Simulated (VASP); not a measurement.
# Cs: kinetic-energy density

Cs, Im-3m (no. 229), 1 atom in the cell. PBE; PAW potentials Cs_sv (PBE set).

## Input

INCAR:
```
PREC = Accurate ; ENCUT = 520
EDIFF = 1E-7 ; ISMEAR = 1
SIGMA = 0.1 ; LREAL = False
LASPH = True ; ALGO = Normal
NELM = 100 ; ISIF = 2
LWAVE = False ; LCHARG = True
LTAU = True
```

KPOINTS:
```
k-points
0
Gamma
  5 5 5
```

POSCAR:
```
Cs
1.0
   -3.1284650614      3.1284650614      3.1284650614
    3.1284650614     -3.1284650614      3.1284650614
    3.1284650614      3.1284650614     -3.1284650614
Cs
1
Direct
    0.0000000000      0.0000000000      0.0000000000
```

Commands:
```
cat potpaw_PBE.64/Cs_sv/POTCAR > POTCAR
mpirun -np 1 vasp_std > vasp.out
```

## Result

- Kinetic energy of the pseudo orbitals (eV): 185.29

VASP 6.6.1 took 9.9 s on 1 core (Intel Xeon Platinum 8488C (Sapphire Rapids)), a shared host.
